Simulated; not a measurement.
**An added Se started as a split pair with a Se atom in rocksalt PbSe, 65 atoms, charge 0**

All numbers come from an electronic-structure code (PAW, plane waves, no spin–orbit coupling) at the single k point (¼, ¼, ¼) without its symmetry partners. The atoms were relaxed with PBEsol in a fixed cell; other functionals are single points on those atoms unless said otherwise. The valence top and gap of the host come from the perfect supercell at Γ, which can miss a band edge that doesn't fold there, PBEsol gap 0.11 eV, HSE06 gap 0.71 eV.

Relaxed structure:

```yaml
crystal:
  lattice:
    - [12.20000, 0.00000, 0.00000]
    - [0.00000, 12.20000, 0.00000]
    - [0.00000, 0.00000, 12.20000]
  atoms:
    - { symbol: Se, position: [0.24833, 0.00076, 0.00046] }
    - { symbol: Se, position: [0.25475, 0.00726, 0.50046] }
    - { symbol: Se, position: [0.25009, 0.50039, 0.99290] }
    - { symbol: Se, position: [0.22606, 0.47636, 0.48980] }
    - { symbol: Se, position: [0.74856, 0.99886, 0.00152] }
    - { symbol: Se, position: [0.75217, 0.00249, 0.50136] }
    - { symbol: Se, position: [0.75048, 0.49863, 0.00047] }
    - { symbol: Se, position: [0.75693, 0.50507, 0.50043] }
    - { symbol: Se, position: [0.99896, 0.24923, 0.99981] }
    - { symbol: Se, position: [0.99498, 0.24531, 0.49988] }
    - { symbol: Se, position: [0.99688, 0.74940, 0.00183] }
    - { symbol: Se, position: [0.98660, 0.74313, 0.50321] }
    - { symbol: Se, position: [0.49911, 0.24717, 0.00181] }
    - { symbol: Se, position: [0.49281, 0.23694, 0.50320] }
    - { symbol: Se, position: [0.49762, 0.74794, 0.00245] }
    - { symbol: Se, position: [0.51406, 0.76440, 0.50319] }
    - { symbol: Se, position: [0.99872, 0.99790, 0.25142] }
    - { symbol: Se, position: [0.99856, 0.00038, 0.75070] }
    - { symbol: Se, position: [0.99952, 0.49793, 0.24753] }
    - { symbol: Se, position: [0.00346, 0.50028, 0.74892] }
    - { symbol: Se, position: [0.49879, 0.99652, 0.25191] }
    - { symbol: Se, position: [0.49901, 0.99613, 0.75350] }
    - { symbol: Se, position: [0.50081, 0.49591, 0.24941] }
    - { symbol: Se, position: [0.50677, 0.49339, 0.75198] }
    - { symbol: Se, position: [0.24762, 0.24987, 0.24755] }
    - { symbol: Se, position: [0.24997, 0.25375, 0.74895] }
    - { symbol: Se, position: [0.24557, 0.75112, 0.24940] }
    - { symbol: Se, position: [0.24307, 0.75710, 0.75199] }
    - { symbol: Se, position: [0.74759, 0.24909, 0.25142] }
    - { symbol: Se, position: [0.75007, 0.24889, 0.75067] }
    - { symbol: Se, position: [0.74617, 0.74912, 0.25189] }
    - { symbol: Se, position: [0.74581, 0.74934, 0.75349] }
    - { symbol: Se, position: [0.36759, 0.61793, 0.52176] }
    - { symbol: Pb, position: [0.99757, 0.99877, 0.99999] }
    - { symbol: Pb, position: [0.99457, 0.00174, 0.50078] }
    - { symbol: Pb, position: [0.00082, 0.49881, 0.99795] }
    - { symbol: Pb, position: [0.99250, 0.49512, 0.49998] }
    - { symbol: Pb, position: [0.49717, 0.99479, 0.00065] }
    - { symbol: Pb, position: [0.50212, 0.99962, 0.50231] }
    - { symbol: Pb, position: [0.50014, 0.49536, 0.99601] }
    - { symbol: Pb, position: [0.52920, 0.46556, 0.48894] }
    - { symbol: Pb, position: [0.24843, 0.25117, 0.99795] }
    - { symbol: Pb, position: [0.24479, 0.24281, 0.49998] }
    - { symbol: Pb, position: [0.24500, 0.75050, 0.99602] }
    - { symbol: Pb, position: [0.21522, 0.77953, 0.48891] }
    - { symbol: Pb, position: [0.74840, 0.24792, 0.00000] }
    - { symbol: Pb, position: [0.75144, 0.24490, 0.50080] }
    - { symbol: Pb, position: [0.74446, 0.74751, 0.00065] }
    - { symbol: Pb, position: [0.74931, 0.75243, 0.50233] }
    - { symbol: Pb, position: [0.24796, 0.00050, 0.24647] }
    - { symbol: Pb, position: [0.24871, 0.00179, 0.75212] }
    - { symbol: Pb, position: [0.24875, 0.49905, 0.24819] }
    - { symbol: Pb, position: [0.25407, 0.50442, 0.74388] }
    - { symbol: Pb, position: [0.74681, 0.99710, 0.24859] }
    - { symbol: Pb, position: [0.74749, 0.99779, 0.75197] }
    - { symbol: Pb, position: [0.75017, 0.49824, 0.24649] }
    - { symbol: Pb, position: [0.75146, 0.49904, 0.75211] }
    - { symbol: Pb, position: [0.99738, 0.24770, 0.24840] }
    - { symbol: Pb, position: [0.00032, 0.25065, 0.75130] }
    - { symbol: Pb, position: [0.99345, 0.74664, 0.24736] }
    - { symbol: Pb, position: [0.99590, 0.74925, 0.75272] }
    - { symbol: Pb, position: [0.49634, 0.24375, 0.24735] }
    - { symbol: Pb, position: [0.49891, 0.24624, 0.75272] }
    - { symbol: Pb, position: [0.49395, 0.74425, 0.25203] }
    - { symbol: Pb, position: [0.49437, 0.74469, 0.74731] }
```

Chemical potentials μ are those of reference phases of the elements at zero temperature by the same functional (the usual solids, diamond for C, grey Sn, and the molecules H2, N2, O2, F2, Cl2, Br2 and S8).

| functional | E(defect) − E(host) − Σ nμ + q·E_VBM (eV) | monopole (eV) | alignment (eV) | formation energy at E_F = VBM (eV) | moment (μB) | wall time, shared host |
| --- | --- | --- | --- | --- | --- | --- |
| PBEsol | 2.15 | 0.00 | 0.00 | 2.15 | 0 (no spin) | 13 s on NVIDIA GB200 (relaxation) |

(1) Estimate the formation energy and moment that HSE06 gives on these atoms.

HSE06 one-electron levels near the gap (the ten most localised at most), from the host's valence top:

```tsv
level (eV)	spin	filling	atoms sharing it	element of the atom with most weight
-0.04	both	2.00	14.7	Se
```

All elements are taken at their own reference at once; growth conditions shift these energies, within the limits that competing phases set.

One k point and a cell of this size can leave errors of several tenths of an eV in such numbers.

Results:

(1) 2.63 eV at E_F = VBM, moment 0 (no spin).
